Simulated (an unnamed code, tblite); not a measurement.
# KYSe₂ with GFN1-xTB from a Python script

These are simulated results from tblite 0.8.0, not measurements. The cell was built from a prototype and was relaxed with r2SCAN in plane waves (unnamed code). It may be hypothetical. All runs are without spin polarisation.

The symmetry is R-3m (No. 166, trigonal); a = 4.200 Å, c = 22.831 Å in the conventional setting, 29.07 Å³ an atom. K has 6 Se at 3.30 Å; Y has 6 Se at 2.89 Å; Se has 3 Y at 2.89 Å and 3 K at 3.30 Å.

tblite solves periodic systems at the zone centre alone, so the script builds a cluster of 3×3×1 conventional cells (108 atoms), which folds in a coarse mesh of k points.

Input script:

```python
import json
from ase import Atoms
from ase.build import make_supercell
from ase.units import Bohr, GPa, Hartree
from tblite.interface import Calculator

atoms = Atoms(['K', 'Y', 'Se', 'Se'],
              cell=[[2.100137, 1.212515, 7.610394], [-2.100137, 1.212515, 7.610394], [-0.0, -2.425029, 7.610394]],
              scaled_positions=[[1.0, -0.0, -0.0], [0.5, 0.5, 0.5], [0.235426, 0.235426, 0.235426], [0.764574, 0.764574, 0.764574]],
              pbc=True)
cluster = make_supercell(atoms, [[3, -3, 0], [0, 3, -3], [1, 1, 1]])
calc = Calculator('GFN1-xTB', cluster.numbers, cluster.positions / Bohr, lattice=cluster.cell[:] / Bohr, periodic=cluster.pbc)
calc.set('temperature', 0.02 / Hartree)
calc.set('max-iter', 150)
res = calc.singlepoint()
levels = res.get('orbital-energies') * Hartree
nv = round(res.get('orbital-occupations').sum() / 2)
cells = len(cluster) // len(atoms)
out = {'energy_per_cell': res.get('energy') * Hartree / cells, 'homo': levels[nv - 1], 'lumo': levels[nv],
       'stress': (-res.get('virial') * Hartree / cluster.get_volume() / GPa).tolist(), 'charges': res.get('charges')[:len(atoms)].tolist(), 'electrons': 2 * nv / cells}
json.dump(out, open('results.json', 'w'))
for key, value in out.items():
    print(key, value)
```

Command: `python run.py`.

The log:

```
------------------------------------------------------------
  cycle        total energy    energy error   density error
------------------------------------------------------------
      1     -218.6444960819  -2.1803008E+02   7.7951968E-01
      2     -216.3670123305   2.2774838E+00   4.0858593E-01
      3      300.6044076400   5.1697142E+02   1.2302924E+00
      4     -209.6390981998  -5.1024351E+02   3.7474864E-01
      5     -221.4532066057  -1.1814108E+01   1.5484220E-01
      6     -222.1924795457  -7.3927294E-01   1.3601517E-01
      7     -222.3764827252  -1.8400318E-01   1.2726514E-01
      8     -222.5096502693  -1.3316754E-01   1.2411612E-01
      9     -222.6033164153  -9.3666146E-02   1.2143097E-01
     10     -222.7488484768  -1.4553206E-01   1.1807373E-01
     11     -223.3545727844  -6.0572431E-01   1.0418561E-01
     12     -223.8894824191  -5.3490963E-01   9.1825515E-02
     13     -223.8068221091   8.2660310E-02   9.4941779E-02
     14     -224.1154976252  -3.0867552E-01   8.4298981E-02
     15     -225.1414649879  -1.0259674E+00   4.3718861E-02
     16     -225.4625865559  -3.2112157E-01   2.0759994E-02
     17     -225.3853834759   7.7203080E-02   2.6522968E-02
     18     -225.4085815944  -2.3198118E-02   2.2849563E-02
     19     -225.4100922033  -1.5106090E-03   2.3062242E-02
     20     -225.4066961566   3.3960467E-03   2.2224352E-02
     21     -225.4682149980  -6.1518841E-02   1.4704631E-02
     22     -225.4800592531  -1.1844255E-02   1.2519486E-02
     23     -225.4793422986   7.1695447E-04   1.0837600E-02
     24     -225.4888689140  -9.5266154E-03   7.6442785E-03
     25     -225.4981269968  -9.2580828E-03   3.3197898E-03
     26     -225.4977316836   3.9531322E-04   3.4063038E-03
     27     -225.4994314221  -1.6997385E-03   8.4497712E-04
     28     -225.4994357389  -4.3167820E-06   6.7356813E-04
     29     -225.4993294897   1.0624917E-04   9.6587665E-04
     30     -225.4995029016  -1.7341184E-04   3.1264963E-04
     31     -225.4995123074  -9.4058673E-06   2.2080999E-04
     32     -225.4994966228   1.5684604E-05   3.5623701E-04
     33     -225.4995072372  -1.0614408E-05   2.6440913E-04
     34     -225.4995177308  -1.0493530E-05   1.0459316E-04
     35     -225.4995162552   1.4755931E-06   1.1824208E-04
     36     -225.4995168270  -5.7185437E-07   9.6018326E-05
     37     -225.4995183718  -1.5447285E-06   2.8484159E-05
     38     -225.4995184580  -8.6211685E-08   9.0759588E-06
------------------------------------------------------------

energy_per_cell -227.26497944700193
homo 2.5112371993622644
lumo 2.511237606089129
stress [[-0.8700383430817606, -0.0025119629061084807, -0.00023899802851878212], [-0.0025119629061084274, -0.8729290273694538, 0.0001514091230883469], [-0.00023899802851884593, 0.00015140912308844292, -0.3498632081308753]]
charges [0.44258089344341356, 0.6238769379302551, -0.5330912575320226, -0.5325237857127328]
electrons 16.0
```

The cycle table is in hartree for the whole cluster, and the lines after it are in eV (the energy for one cell). The printed stress is in GPa and positive in compression, and the pressure is its mean diagonal.

GFN1-xTB gives no gap at the points read. On the same cell, plane-wave PBE (unnamed code, 8×8×8 k points and the special points) gives a gap of 1.94 eV and r2SCAN a gap of 2.36 eV; on shared hosts these took about 17 and 43 core-seconds on the 4-atom cell. Semilocal gaps usually lie below measured ones. This method closes a gap that PBE finds, a failure in kind.

The same script was run on cells scaled at fixed shape and fractional coordinates:

```json
{"volume (Å³/atom)": "25.58", "energy (meV/atom)": "30.3", "pressure (GPa, positive in compression)": "3.85", "gap (eV)": "0.00"}
{"volume (Å³/atom)": "27.33", "energy (meV/atom)": "2.4", "pressure (GPa, positive in compression)": "1.24", "gap (eV)": "0.00"}
{"volume (Å³/atom)": "29.07", "energy (meV/atom)": "0.0", "pressure (GPa, positive in compression)": "-0.70", "gap (eV)": "0.00"}
{"volume (Å³/atom)": "30.81", "energy (meV/atom)": "15.9", "pressure (GPa, positive in compression)": "-2.16", "gap (eV)": "0.00"}
{"volume (Å³/atom)": "32.56", "energy (meV/atom)": "46.1", "pressure (GPa, positive in compression)": "-3.34", "gap (eV)": "0.00"}
```

A Birch-Murnaghan fit puts the minimum at 28.39 Å³/atom, 2.3 % below the given cell, with a bulk modulus of 31.1 GPa at fixed shape.

xTB was fitted mostly to molecules, and a small cluster samples few k points, so gaps, pressures and kinks along a curve can be far from a solid's.

Spin-orbit coupling is left out.
